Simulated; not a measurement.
Theory: DFT PBE, scalar-relativistic, plane waves, PAW. All cells share a 420 eV cutoff and Γ-centred k meshes spaced about 0.3 Å⁻¹ or finer (0.25 for metals, 2π included). No spin polarisation in the final relaxations.

All energies are static (0 K, no zero-point motion). All come from trial cells, and lower structures may exist.

**Question.** These unrelaxed guesses for RbLaSn3 are each relaxed within their symmetry. Order them by the energy at which they end, lowest first.
A.

```
Rb La Sn
1.0
     4.47667    0.00000    0.00000
    -1.89282    4.50018    0.00000
    -1.30763   -2.24091    7.83243
Rb La Sn
1 1 3
Direct
  0.00000 0.50000 0.50000
  0.50000 0.00000 0.00000
  0.12957 0.06152 0.69584
  0.87043 0.93848 0.30416
  0.00000 0.00000 0.00000
```

B.

```
Rb La Sn
1.0
     5.39855    0.00000    0.00000
     0.00000    5.39855    0.00000
     0.00000    0.00000    6.22253
Rb La Sn
1 1 3
Direct
  0.50000 0.50000 0.47353
  0.00000 0.00000 0.82830
  0.50000 0.00000 0.38868
  0.00000 0.50000 0.38868
  0.00000 0.00000 0.39954
```

C.

```
Rb La Sn
1.0
     3.84468   -3.84450    0.00000
     3.84468    3.84450    0.00000
    -0.00150    0.00000    5.43706
Rb La Sn
1 1 3
Cartesian
  7.6748 0.0000 0.0299
  3.8284 0.0000 2.7911
  5.7418 -1.9400 2.8004
  3.8641 0.0000 0.0740
  5.7418 1.9400 2.8004
```

D.

```
Rb La Sn
1.0
     3.71565    2.14523    3.02741
    -3.71565    2.14523    3.02741
     0.00000   -4.29046    3.02741
Rb La Sn
1 1 3
Direct
  0.05393 0.05393 0.05393
  0.54721 0.54721 0.54721
  0.54318 0.54318 0.04650
  0.54318 0.04650 0.54318
  0.04650 0.54318 0.54318
```

**Answer.** A (ends in Pmmm, 0 meV/atom), C (ends in Cm, 160 meV/atom), B (ends in P4mm, 182 meV/atom), D (ends in R3m, 212 meV/atom).

With atoms moved at random, Pmmm came back. Without a clear test, and held by symmetry: Cm, P4mm and R3m. Some structure types and database cells were kept out of the candidates from the start, so a known form may be missing.

Timing: 8 of the runs behind this (inputs of 5 atoms; 1 unconverged or failed) lasted 2.4 to 7.9 min of wall time each (median 6.6 min), on 1 to 4 threads of Intel Xeon at 2.5 GHz (Skylake/Cascade Lake). Launch command of the longest: `dft run input.yaml --threads 1 --pin off --max-ram 2560MiB --backend cpu --events-out ev --progress --plain --runs-dir out`. The hosts were shared with other jobs. The program was a development build.
